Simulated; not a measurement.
# Mo2S4 sheet: levels of theory, part 2 of 2

Aim: for Mo2S4 sheet, compare levels of theory; the runs are relaxing the atoms and single point.

unnamed code; DFT LDA, scalar-relativistic, plane waves, PAW, and further levels as typed in the inputs.

### Step 5. Single point: HSE06 with spin-orbit coupling, mesh 6×6×1

It takes the final geometry of step 2.

input.yaml reads:

```yaml
crystal:
  lattice:
    - [3.16, 0.0, 0.0]
    - [-1.58, 2.736640276, 0.0]
    - [0.0, 0.0, 42.3539999998]
  atoms:
    - { symbol: S, position: [0.6666666667, 0.3333333333, 0.2148553172] }
    - { symbol: Mo, position: [0.3333333333, 0.6666666667, 0.2511750971] }
    - { symbol: S, position: [0.6666666667, 0.3333333333, 0.2875713926] }
    - { symbol: S, position: [0.3333333333, 0.6666666667, 0.3564527846] }
    - { symbol: Mo, position: [0.6666666667, 0.3333333333, 0.3928490801] }
    - { symbol: S, position: [0.3333333333, 0.6666666667, 0.42916886] }
  periodic: [true, true, false]
scf:
  occupations: { method: gaussian, width: 0.01 }
  n_extra_bands: 8
output:
  eigenvalues: true
  eigenstates:
    kpoints:
      - [0.0, 0.0, 0.0]
      - [0.016667, 0.016667, 0.0]
      - [0.033333, 0.033333, 0.0]
      - [0.05, 0.05, 0.0]
      - [0.066667, 0.066667, 0.0]
      - [0.1, 0.1, 0.0]
      - [0.133333, 0.133333, 0.0]
      - [0.166667, 0.166667, 0.0]
      - [0.2, 0.2, 0.0]
      - [0.233333, 0.233333, 0.0]
      - [0.25, 0.25, 0.0]
      - [0.266667, 0.266667, 0.0]
      - [0.283333, 0.283333, 0.0]
      - [0.3, 0.3, 0.0]
      - [0.316667, 0.316667, 0.0]
      - [0.333333, 0.333333, 0.0]
      - [0.35, 0.35, 0.0]
      - [0.366667, 0.366667, 0.0]
      - [0.383333, 0.383333, 0.0]
      - [0.4, 0.4, 0.0]
      - [0.025, 0.0, 0.0]
      - [0.05, 0.0, 0.0]
      - [0.075, 0.0, 0.0]
      - [0.1, 0.0, 0.0]
      - [0.5, 0.0, 0.0]
    top_band: c8
    e_range: [-2.5, 3]
  write_density: true
  write_potential: true
  elf: true
  volumetric_format: npy
kpoints:
  mp_grid: { grid: [6, 6, 1] }
hamiltonian:
  xc: hse06
  pseudopotentials: { kind: paw_fr }
magnetization:
  noncollinear: true
  spin_orbit: true
```

On the command line:

```
dft run input.yaml --threads 8 --pin off --max-ram 24576MiB --backend cpu --events-out ev --progress --plain --runs-dir out
```

Log:

```text
Warning: RAYON_NUM_THREADS=8 ignored (pool sized by the plan → 8); use --threads N
scf.n_extra_bands = 8 over 52 filled bands (N_el = 52.0): the run solves 60 bands
Engine: dft, aarch64-unknown-linux-gnu
Pseudopotentials: kind: paw_fr
Pseudopotential: S, paw_fr, valence charge 6, recommended cutoff 420 eV (normal), S.paw#standard-fr
Pseudopotential: Mo, paw_fr, valence charge 14, recommended cutoff 420 eV (normal), Mo.paw#standard-fr
Functional definition: HSE06
  parameter a = 0.25
  parameter omega = 0.11/bohr
  exchange = pbe_x - a*pbe_x_sr(omega) + a*exact_x_sr(omega)
  correlation = pbe_c
non-collinear run that drives no moment, with spin-orbit: no starting moment large enough to seed its density (crystal.atoms[].spin), no starting occupations that ask for one, no magnetisation constraint and no magnetic field, so the semilocal B_xc is pinned to zero
Crystal: 6 atoms, lattice volume = 366.268 Å³
Basis set: ecut = 420 eV, 7077 PW (Γ)
Bands: 60, of which v1, the nominal top of the filled ones, is band 52 counted from 1 (51 counted from 0)
Symmetry: 12 space group operations + 12 with time reversal
Magnetic group: BNS 164.86 (UNI 1316), of the structure as read, at distance tolerance 7.2e-5 Å
k-points: 7 of 36
Projection manifold: j_resolved (fully-relativistic pseudo-atomic orbitals)
Non-local potential: S, projectors of the file, l = 0: 2, l = 1: 4, l = 2: 4
Non-local potential: Mo, projectors of the file, l = 0: 3, l = 1: 4, l = 2: 4, l = 3: 2
PAW form: soft (Blöchl's): semilocal exchange-correlation on the pseudo side does not see the compensation charge
PAW frozen core: S, regenerated for the run's functional, and the local potential with it (the file was generated under x = pbe(κ = 0.804, μ = 0.2195149727645171), c = pbe(β = 0.06672455060314922))
PAW frozen core: Mo, regenerated for the run's functional, and the local potential with it (the file was generated under x = pbe(κ = 0.804, μ = 0.2195149727645171), c = pbe(β = 0.06672455060314922))
PAW one-centre angular grid: S, 110 points (default); XC on 64 Gauss nodes
PAW one-centre angular grid: Mo, 590 points (default); XC on 96 Gauss nodes
Initial density: superposition of atomic densities (neutral atoms: chi_scale 0, normalization atom)
Initial wavefunctions: pseudopotential atomic-orbital guess
Functional: x = pbe(κ = 0.804, μ = 0.2195149727645171), c = pbe(β = 0.06672455060314922), warm-up for x = pbe(κ = 0.804, μ = 0.2195149727645171) + 0.25 (exact − pbe) at short range (hse, ω = 0.20786987370883472 Å⁻¹), c = pbe(β = 0.06672455060314922); HSE06 as pw.x's `hse` composes it (authors' and Libxc's form: `xc: wpbeh`)
iter 1 solved again at ethr=2.37e-2 eV; its pass at ethr=1.00e-1 eV (dr2=1.23e1 eV) is discarded
SCF iter   1: F=—  HF=-13530.649861 eV  |F-HF|=—  |Δ(HF+E_count)|=         —  Δρ=4.72e-2  dr2=1.23e1  dr2_m=0.00e0 (ungated)  ethr=2.37e-2  |M|=0.00e0 ∫|m|=0.00e0 μB  |m|>n=0.0e0 m-floor=0.0e0 τ_xc=0.0e0  β_m=0.30  ⟨swp⟩=2.6  Hψ=2427  notcnv=0
preconditioner: auto → none  [insulator: Δε(μ)=1.155 eV  Ē_g=8.524 eV  σ=0.010 eV  W_gap=1.00  n_scr=26 (ndim 8)  ℏωp=11.6 eV  f_vac=0.695  D(μ)=0.00/eV (n_scr^D=0)]
SCF iter   2: F=—  HF=-13528.842210 eV  |F-HF|=—  |Δ(HF+E_count)|=    1.81e0  Δρ=2.26e-2  dr2=6.23e0  dr2_m=0.00e0 (ungated)  ethr=2.37e-2  |M|=0.00e0 ∫|m|=0.00e0 μB  |m|>n=0.0e0 m-floor=0.0e0 τ_xc=0.0e0  β_m=0.26  ⟨swp⟩=4.6  Hψ=1149  notcnv=0  defer=10
iter 3 solved again at ethr=1.06e-3 eV; its pass at ethr=1.20e-2 eV (dr2=5.49e-1 eV) is discarded
SCF iter   3: F=—  HF=-13528.008625 eV  |F-HF|=—  |Δ(HF+E_count)|=   8.34e-1  Δρ=1.47e-2  dr2=6.42e-1  dr2_m=0.00e0 (ungated)  ethr=1.06e-3  |M|=0.00e0 ∫|m|=0.00e0 μB  |m|>n=0.0e0 m-floor=0.0e0 τ_xc=0.0e0  β_m=0.32  ⟨swp⟩=4.6  Hψ=2049  notcnv=0  defer=4
eigensolver tolerance schedule calibrated: the retry pair's looser diagonalisation under-reported the residual by θ = 0.15 (0.14/decade); ethr = c·dr2/N_el runs at the constant in force after the calibration composes with the one it found (an armed cap, an earlier calibration), c = 5.3e-2
SCF iter   4: F=—  HF=-13527.873019 eV  |F-HF|=—  |Δ(HF+E_count)|=   1.36e-1  Δρ=6.24e-3  dr2=7.98e-2  dr2_m=0.00e0 (ungated)  ethr=6.51e-4  |M|=0.00e0 ∫|m|=0.00e0 μB  |m|>n=0.0e0 m-floor=0.0e0 τ_xc=0.0e0  β_m=0.51  ⟨swp⟩=3.4  Hψ=1120  notcnv=0  defer=4
SCF iter   5: F=—  HF=-13527.879776 eV  |F-HF|=—  |Δ(HF+E_count)|=   6.76e-3  Δρ=2.32e-3  dr2=1.08e-1  dr2_m=0.00e0 (ungated)  ethr=8.10e-5  |M|=0.00e0 ∫|m|=0.00e0 μB  |m|>n=0.0e0 m-floor=0.0e0 τ_xc=0.0e0  β_m=0.40  ⟨swp⟩=6.0  Hψ=1375  notcnv=0  defer=20
SCF iter   6: F=—  HF=-13527.875286 eV  |F-HF|=—  |Δ(HF+E_count)|=   4.49e-3  Δρ=1.64e-3  dr2=7.35e-2  dr2_m=0.00e0 (ungated)  ethr=8.10e-5  |M|=0.00e0 ∫|m|=0.00e0 μB  |m|>n=0.0e0 m-floor=0.0e0 τ_xc=0.0e0  β_m=0.28  ⟨swp⟩=5.7  Hψ=1221  notcnv=0  defer=14
SCF iter   7: F=—  HF=-13527.867668 eV  |F-HF|=—  |Δ(HF+E_count)|=   7.62e-3  Δρ=4.54e-4  dr2=4.10e-3  dr2_m=0.00e0 (ungated)  ethr=7.46e-5  |M|=0.00e0 ∫|m|=0.00e0 μB  |m|>n=0.0e0 m-floor=0.0e0 τ_xc=0.0e0  β_m=0.51  ⟨swp⟩=4.1  Hψ=1030  notcnv=0  defer=12
SCF iter   8: F=—  HF=-13527.867544 eV  |F-HF|=—  |Δ(HF+E_count)|=   1.24e-4  Δρ=1.35e-4  dr2=1.76e-4  dr2_m=0.00e0 (ungated)  ethr=4.16e-6  |M|=0.00e0 ∫|m|=0.00e0 μB  |m|>n=0.0e0 m-floor=0.0e0 τ_xc=0.0e0  β_m=0.44  ⟨swp⟩=6.6  Hψ=1383  notcnv=0  defer=12
[... 1 line left out ...]
SCF 1 stopped early in 9 iterations: F = -13527.867438 eV  dr2 = 1.01e-4
Projection manifold: j_resolved (fully-relativistic pseudo-atomic orbitals)
Initial density: handed on by an earlier stage of this run
Initial wavefunctions: those handed on with the density
Functional: x = pbe(κ = 0.804, μ = 0.2195149727645171) + 0.25 (exact − pbe) at short range (hse, ω = 0.20786987370883472 Å⁻¹), c = pbe(β = 0.06672455060314922); HSE06 as pw.x's `hse` composes it (authors' and Libxc's form: `xc: wpbeh`)
Exchange kernel: α = 0.2500, screened, ω = 0.2079 Å⁻¹, Wigner–Seitz truncation, v(0) = 1044.3111 eV·Å³, q-mesh 6×6×1, nearest image of the exchange supercell L = 18.96 Å, pair-density grid 20×20×288, without the augmentation charges, whose exchange is taken in its separable form by FFT convolution over the k-point mesh (the finest that the files' search goes to), smooth part of the exact exchange by density-matrix convolution
Frozen-core exchange: fock
[... 1 line left out ...]
preconditioner: auto → none  [insulator: Δε(μ)=1.598 eV  Ē_g=9.016 eV  σ=0.010 eV  W_gap=1.00  n_scr=26 (ndim 8)  ℏωp=11.6 eV  f_vac=0.699  D(μ)=0.00/eV (n_scr^D=0)]
[... 4 lines left out ...]
SCF iter   6: F=—  HF=-13529.436914 eV  |F-HF|=—  |Δ(HF+E_count)|=   1.04e-3  Δρ=1.46e-4  dr2=7.11e-5  dr2_m=0.00e0 (ungated)  ethr=6.85e-8  |M|=0.00e0 ∫|m|=0.00e0 μB  |m|>n=0.0e0 m-floor=0.0e0 τ_xc=0.0e0  β_m=0.55  ⟨swp⟩=5.3  Hψ=1530  notcnv=0
SCF iter   7: F=—  HF=-13529.436900 eV  |F-HF|=—  |Δ(HF+E_count)|=   1.33e-5  Δρ=6.24e-5  dr2=3.57e-5  dr2_m=0.00e0 (ungated)  ethr=6.85e-8  |M|=0.00e0 ∫|m|=0.00e0 μB  |m|>n=0.0e0 m-floor=0.0e0 τ_xc=0.0e0  β_m=0.66  ⟨swp⟩=3.1  Hψ=1016  notcnv=0
SCF iter   8: F=-13529.436893 eV  HF=-13529.436894 eV  |F-HF|=1.29e-6  |Δ(HF+E_count)|=   6.48e-6  Δρ=1.18e-5  dr2=3.62e-6  dr2_m=0.00e0 (ungated)  ethr=3.40e-8  |M|=0.00e0 ∫|m|=0.00e0 μB  |m|>n=0.0e0 m-floor=0.0e0 τ_xc=0.0e0  ⟨swp⟩=3.4  Hψ=939  notcnv=0
SCF 2 stopped early in 8 iterations: F = -13529.436893 eV  dr2 = 3.62e-6
hybrid outer 1: dexx = +2.389e-2 eV, tail = 5.85e-5 eV
Projection manifold: j_resolved (fully-relativistic pseudo-atomic orbitals)
Exchange kernel: α = 0.2500, screened, ω = 0.2079 Å⁻¹, Wigner–Seitz truncation, v(0) = 1044.3111 eV·Å³, q-mesh 6×6×1, nearest image of the exchange supercell L = 18.96 Å, pair-density grid 20×20×288, without the augmentation charges, whose exchange is taken in its separable form by FFT convolution over the k-point mesh (the finest that the files' search goes to), smooth part of the exact exchange by density-matrix convolution
Frozen-core exchange: fock
SCF iter   1: F=—  HF=-13529.436906 eV  |F-HF|=—  |Δ(HF+E_count)|=         —  Δρ=5.24e-5  dr2=1.50e-5  dr2_m=0.00e0 (ungated)  ethr=5.62e-7  |M|=0.00e0 ∫|m|=0.00e0 μB  |m|>n=0.0e0 m-floor=0.0e0 τ_xc=0.0e0  β_m=0.30  ⟨swp⟩=5.4  Hψ=1070  notcnv=0
preconditioner: auto → none  [insulator: Δε(μ)=1.525 eV  Ē_g=8.897 eV  σ=0.010 eV  W_gap=1.00  n_scr=26 (ndim 8)  ℏωp=11.6 eV  f_vac=0.700  D(μ)=0.00/eV (n_scr^D=0)]
iter 2 solved again at ethr=5.90e-10 eV; its pass at ethr=2.62e-8 eV (dr2=3.07e-7 eV) is discarded
SCF iter   2: F=—  HF=-13529.436904 eV  |F-HF|=—  |Δ(HF+E_count)|=   2.44e-6  Δρ=1.48e-5  dr2=1.99e-6  dr2_m=0.00e0 (ungated)  ethr=5.90e-10  |M|=0.00e0 ∫|m|=0.00e0 μB  |m|>n=0.0e0 m-floor=0.0e0 τ_xc=0.0e0  β_m=0.61  ⟨swp⟩=4.7  Hψ=2020  notcnv=0
eigensolver tolerance schedule: the retry pair's looser diagonalisation over-reported the residual by 0.31 of it (diagonalisation noise at 0.32 of the residual, at the tolerance the schedule requests for it); recorded, not acted on — ethr = c·dr2/N_el stays at c = 1.0e-1
SCF iter   3: F=—  HF=-13529.436915 eV  |F-HF|=—  |Δ(HF+E_count)|=   1.11e-5  Δρ=1.43e-5  dr2=6.97e-7  dr2_m=0.00e0 (ungated)  ethr=4.50e-10  |M|=0.00e0 ∫|m|=0.00e0 μB  |m|>n=0.0e0 m-floor=0.0e0 τ_xc=0.0e0  β_m=0.61  ⟨swp⟩=5.3  Hψ=1504  notcnv=0
SCF iter   4: F=—  HF=-13529.436915 eV  |F-HF|=—  |Δ(HF+E_count)|=   1.70e-7  Δρ=1.72e-6  dr2=4.39e-7  dr2_m=0.00e0 (ungated)  ethr=4.50e-10  |M|=0.00e0 ∫|m|=0.00e0 μB  |m|>n=0.0e0 m-floor=0.0e0 τ_xc=0.0e0  β_m=0.62  ⟨swp⟩=3.6  Hψ=1051  notcnv=0
Mixer restart at iter 4: flushing history
SCF iter   5: F=-13529.436916 eV  HF=-13529.436917 eV  |F-HF|=3.04e-8  |Δ(HF+E_count)|=   1.68e-6  Δρ=4.73e-6  dr2=6.73e-8  dr2_m=0.00e0 (ungated)  ethr=2.89e-11  |M|=0.00e0 ∫|m|=0.00e0 μB  |m|>n=0.0e0 m-floor=0.0e0 τ_xc=0.0e0  ⟨swp⟩=6.3  Hψ=1665  notcnv=0  defer=2
SCF 3 converged in 5 iterations: F = -13529.436916 eV  dr2 = 6.73e-8
hybrid outer 2: dexx = +1.958e-5 eV, tail = 1.67e-7 eV, Δε = 3.95e-3 eV (about 1.97e-4 eV left of the loop's levels)
NSCF: frozen V_eff on 25 k-points
WARN: The output density's exchange-correlation potential varies sharply where the density is thin. Do not read a vacuum level from v_tot or v_xc, or from such a field of the output density. On a cell that repeats whose density bears no net charge and no dipole along the vacuum's axis use v_es (v_loc + v_h of the components); under efield.dipole_correction with no amplitude use v_es + v_field, which holds any external_charges[].barrier, or the levels of the report's work_function block, which leave it out; under a non-zero efield.amplitude the vacuum is tilted and has no level; on a cell that repeats and bears such a dipole with no correction it is tilted too, and efield.dipole_correction with no amplitude gives each side of its ramp a level where efield: is served; in a cell that repeats whose density bears a net charge (total_charge, or a fill off its count) it is curved and has none; of a slab under crystal.periodic whose density bears no net charge use v_es, which has a level on each side, short of where the two are joined; of another it falls or rises all the way out and has none; of a slab beside external_charges read slab_vacuum_level instead, which it has where they leave it neutral. The grid or the basis barely resolves most such structure, and the values can differ between equally converged runs; as a rule a tighter scf.convergence.dr2_threshold does not remove it. Where the density itself ripples (under the LDA too) a higher basis.ecutwfc lessens it. The files hold the spikes' plane waves up to the density's cutoff. Files: v_tot_of_output_density and the like, and their columns of v_z.tsv (output.write_potential); v_xc_of_output_density and the like, and their columns of v_comp_z.tsv (output.write_potential_components). Measured: with its Gaussian average of σ = 0.25 Å subtracted twice, the exchange-correlation potential is over 0.1 eV at 612 of the grid points where the equally averaged density (valence and model cores) is under 1e-3 e/Å³, and 0.701 eV at the most among them, at an averaged density of 4.8e-4 e/Å³. The input density's (outcome.potential() and, of a run that writes arrays, v_tot and v_xc) is over 0.1 eV, so measured, at 612 points of its own thin density, 0.700 eV at the most. See output.write_potential in the manual, Limitations
hybrid SCF converged: 2 outer / 13 inner (+9 warm-up), last move |dexx| = 1.96e-5 eV, tail = 1.67e-7 eV
Magnetization: |M| = 0.0000 μB,  M = (+0.0000, +0.0000, +0.0000) μB
Absolute magnetization: 0.0000 μB (∫|m|)
  site 0: m = (+0.0000, +0.0000, +0.0000) μB, |m| = 0.0000 μB  (R = 0.98 Å)
  site 1: m = (+0.0000, +0.0000, +0.0000) μB, |m| = 0.0000 μB  (R = 0.98 Å)
  site 2: m = (+0.0000, +0.0000, +0.0000) μB, |m| = 0.0000 μB  (R = 0.99 Å)
  site 3: m = (+0.0000, +0.0000, +0.0000) μB, |m| = 0.0000 μB  (R = 0.99 Å)
  site 4: m = (+0.0000, +0.0000, +0.0000) μB, |m| = 0.0000 μB  (R = 0.98 Å)
  site 5: m = (+0.0000, +0.0000, +0.0000) μB, |m| = 0.0000 μB  (R = 0.98 Å)
Free energy (F): -13529.436917 eV
Frozen-core exchange: fock
Harris-Foulkes:  -13529.436917 eV  (|F-HF|=3.04e-8)
Internal energy: -13529.436917 eV  (E = F + TS)
E sigma→0 (E₀):  -13529.436917 eV
Fermi energy:    -5.009090 eV
--- Per-component energies (eV) ---
  E_band       = -1249.472870
  E_kinetic    = 1311.096443
  E_local      = -198274.112607  (includes V_loc(G=0)·N_el)
  E_nonlocal   = 393.495426
  E_hartree    = 98259.002269
  E_xc         = -607.945024
  E_vxc        = -647.589377  (∫ρ·V_xc dr)
  E_exx        = -129.110476  (= α·E_x^exact, valence–valence)
  E_paw        = -8825.404478  (= ΣΔE_a)
  E_vpaw       = -292.164551  (= ΣTr[D̂ρ^β])
  E_aug_tail   = 0.000078  (compensation charges beyond the density's cutoff)
  E_ewald      = 94344.781106
  E_core_change = -1.239652  (= ΣΔE_core)
  E_smearing   = -0.000000  (= −TS)
  E_closure    = 0.000000  (closes the sum)
  Σ components = -13529.436917   (vs F -13529.436917, Δ=0.00e0)
--- Band table (eV; the first three rows and the last of 7) ---
  k-point 0: bands = ["-71.2093", "-71.2093", "-71.2093", "-71.2093", "-45.5534", "-45.5534", "-45.5534", "-45.5534", "-43.0759", "-43.0759", "-43.0757", "-43.0757", "-42.8818", "-42.8818", "-42.8818", "-42.8818", "-22.3701", "-22.3701", "-22.1804", "-22.1804", "-20.8594", "-20.8594", "-20.5576", "-20.5576", "-13.2992", "-13.2992", "-12.6253", "-12.6253", "-9.6049", "-9.6049", "-9.5949", "-9.5949", "-9.5295", "-9.5295", "-9.5156", "-9.5156", "-9.1154", "-9.1154", "-8.2443", "-8.2443", "-8.2093", "-8.2093", "-8.1434", "-8.1434", "-8.1074", "-8.1074", "-7.8257", "-7.8257", "-6.5913", "-6.5913", "-5.7715", "-5.7715", "-2.8910", "-2.8910", "-2.8641", "-2.8641", "-2.8060", "-2.8060", "-2.7712", "-2.7712"]
  k-point 1: bands = ["-71.1969", "-71.1969", "-71.1968", "-71.1968", "-45.5878", "-45.5878", "-45.5877", "-45.5877", "-43.0964", "-43.0964", "-43.0963", "-43.0963", "-42.9570", "-42.9570", "-42.9569", "-42.9569", "-21.9154", "-21.9154", "-21.7299", "-21.7299", "-20.6674", "-20.6674", "-20.4026", "-20.4026", "-12.8306", "-12.8306", "-12.1778", "-12.1778", "-10.4249", "-10.4249", "-10.3761", "-10.3761", "-10.0589", "-10.0589", "-9.5415", "-9.5415", "-9.0977", "-9.0977", "-9.0726", "-9.0726", "-8.8305", "-8.8305", "-8.7866", "-8.7866", "-7.9242", "-7.9242", "-7.4297", "-7.4297", "-6.8276", "-6.8276", "-6.5415", "-6.5415", "-3.4027", "-3.4027", "-3.1605", "-3.1605", "-3.0640", "-3.0640", "-3.0188", "-3.0188"]
  k-point 2: bands = ["-71.1718", "-71.1718", "-71.1718", "-71.1718", "-45.6631", "-45.6631", "-45.6630", "-45.6630", "-43.2037", "-43.2037", "-43.2035", "-43.2035", "-43.0266", "-43.0266", "-43.0266", "-43.0266", "-20.8503", "-20.8503", "-20.6982", "-20.6982", "-20.2216", "-20.2216", "-20.0602", "-20.0602", "-12.6752", "-12.6752", "-12.3946", "-12.3946", "-11.5011", "-11.5011", "-11.1953", "-11.1953", "-11.0127", "-11.0127", "-10.6723", "-10.6723", "-9.7729", "-9.7729", "-9.7176", "-9.7176", "-8.4932", "-8.4932", "-8.1924", "-8.1924", "-8.1160", "-8.1160", "-8.0475", "-8.0475", "-7.6194", "-7.6194", "-7.4671", "-7.4671", "-3.5495", "-3.5495", "-3.4708", "-3.4708", "-3.4030", "-3.4030", "-3.0778", "-3.0778"]
  k-point 6: bands = ["-71.1530", "-71.1530", "-71.1529", "-71.1529", "-45.7256", "-45.7256", "-45.7048", "-45.7048", "-43.2720", "-43.2720", "-43.2241", "-43.2241", "-43.1258", "-43.1258", "-43.1107", "-43.1107", "-19.8457", "-19.8457", "-19.7761", "-19.7761", "-19.7428", "-19.7428", "-19.7341", "-19.7341", "-12.7230", "-12.7230", "-12.6103", "-12.6103", "-11.8242", "-11.8242", "-11.7851", "-11.7851", "-11.1829", "-11.1829", "-11.0029", "-11.0029", "-10.6442", "-10.6442", "-10.6230", "-10.6230", "-9.7794", "-9.7794", "-9.7284", "-9.7284", "-8.8793", "-8.8793", "-8.8479", "-8.8479", "-6.5254", "-6.5254", "-6.3115", "-6.3115", "-4.2469", "-4.2469", "-4.2299", "-4.2299", "-2.8067", "-2.8067", "-2.1375", "-2.1375"]
  the weakly bound empty levels are not read free of the cell's end (exact_exchange)
```

It took 29 min on 8 threads of Arm Neoverse V1, shared host; peak memory 15 GiB.

Density in a lattice plane of the grid's cell (edges 3.16 and 42.35 Å, at 0.333 of the third edge), which holds S and Mo.

Ten even steps from '0' (0.00 e/Å³) to '9' (6.26 e/Å³):
```
000000
000000
000000
000000
000000
000000
000000
000000
000000
000000
000000
000595
000000
000111
010000
000111
000000
000000
000000
000000
```
Columns run along the first of these edges and rows up along the second, over one cell in 6 and 20 even steps from the bottom left corner. Atoms in the plane (fractional): S at (0.67, 0.21), S at (0.67, 0.29), Mo at (0.67, 0.39).

ELF in the same plane.

Values, 12 rows by 6 columns:
```
0.00 0.00 0.00 0.00 0.00 0.00
0.00 0.00 0.00 0.00 0.00 0.00
0.00 0.00 0.00 0.00 0.00 0.00
0.00 0.00 0.00 0.00 0.00 0.00
0.00 0.00 0.00 0.00 0.00 0.00
0.00 0.00 0.00 0.00 0.00 0.00
0.58 0.70 0.56 0.24 0.30 0.24
0.31 0.57 0.32 0.05 0.02 0.05
0.21 0.43 0.24 0.17 0.18 0.17
0.04 0.00 0.05 0.36 0.52 0.36
0.00 0.00 0.00 0.00 0.00 0.00
0.00 0.00 0.00 0.00 0.00 0.00
```
Columns run along the first of these edges and rows up along the second, over one cell in 6 and 12 even steps from the bottom left corner. Atoms in the plane (fractional): S at (0.67, 0.21), S at (0.67, 0.29), Mo at (0.67, 0.39).

Both are smooth fields of the valence electrons: close to the nuclei they are not physical.

The highest ELF values outside the cores: 0.96 beside S, off the lines to its neighbours, 0.9 Å from S; 0.87 on the S–Mo line, 0.8 Å from S; 0.48 between the atoms, 1.8 Å from Mo.

### Step 6. The runs side by side

What follows sums up all 2 parts.

| step | level | k mesh | energy (eV) | gap on the mesh (eV) | time |
| --- | --- | --- | --- | --- | --- |
| 2 | LDA | 12×12×1 | -13169.639 | 1.03 | 13 s |
| 3 | LDA with spin-orbit coupling | 12×12×1 | -13171.914 | 1.02 | 66 s |
| 4 | r2SCAN with spin-orbit coupling | 12×12×1 | -13551.566 | 1.13 | 1.8 min |
| 5 | HSE06 with spin-orbit coupling | 6×6×1 | -13529.437 | 1.52 | 29 min |

Totals of different systems or levels have different zeros; only balanced differences at one level mean anything.

What this shows: The rows set the runs side by side; convergence of the settings was not tested in this session.
